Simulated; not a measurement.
A trial cell of Te₂Pb₅Se₃, before relaxation:

```xyz
10
Lattice="-2.2186 2.2186 15.6876 2.2186 -2.2186 15.6876 2.2186 2.2186 -15.6876" Properties=species:S:1:pos:R:3 pbc="T T T"
Te    0.0000    0.0000   25.1002
Te    0.0000    0.0000    6.2750
Pb    0.0000    0.0000   21.9627
Pb    0.0000    0.0000    9.4126
Pb    0.0000    0.0000   28.2377
Pb    0.0000    0.0000   15.6876
Pb    0.0000    0.0000    3.1375
Se    0.0000    0.0000   12.5501
Se    0.0000    0.0000    0.0000
Se    0.0000    0.0000   18.8251
```

All numbers below come from DFT PBE, scalar-relativistic, plane waves, PAW. Cutoff 420 eV, Gaussian smearing, Γ-centred meshes. Cell and atoms relax first on a coarse mesh and then on a converged one. In between, the cell is made exact in the group found at 0.06 Å. The steps can't lower the symmetry of their start. No spin polarisation.

A guess keeps its type if space group and coordination stay and the shape of the cell changes little (axis ratios within about 15 %, angles within 6°); the volume may change.

Task: Will the relaxed cell still be of the starting type?

Result: It keeps its type. The symmetry stays I4/mmm (No. 139). The volume per atom grows by 4.6 %, from 30.9 to 32.3 Å³. The shortest distance goes from 3.14 Å (Pb–Se and Te–Pb) to 3.08 Å (Pb–Se). The ratio c/a of the conventional cell changes by a factor of 1.00. Counting neighbours within 15 % of an atom's shortest distance, the start has Pb 6, Se 6, Te 6 and the end Pb 6, Se 6, Te 6.

The last run used a 12×12×12 mesh for its 10-atom cell and Gaussian smearing of 0.02 eV. Spin–orbit coupling, which can matter for Pb and Te, is left out. A later test with randomly moved atoms ended 4 meV/atom lower on a coarse mesh, in Imm2 at a loose tolerance, which is no clear verdict on its stability.

Wall time of the runs with 10 atoms in the input, where recorded: PBE single point, 24 s; PBE cell relaxation (2 runs), 2.4 to 9.4 min each. They ran on 4 threads of Intel Xeon at 2.5 GHz (Skylake/Cascade Lake). Launch command: `dft run input.yaml --threads 4 --pin off --max-ram 8192MiB --backend cpu --events-out ev --progress --plain --runs-dir out`. The times give a sense of scale, and aren't a controlled comparison. The hosts were shared, so the times are rough. The program was a development build.
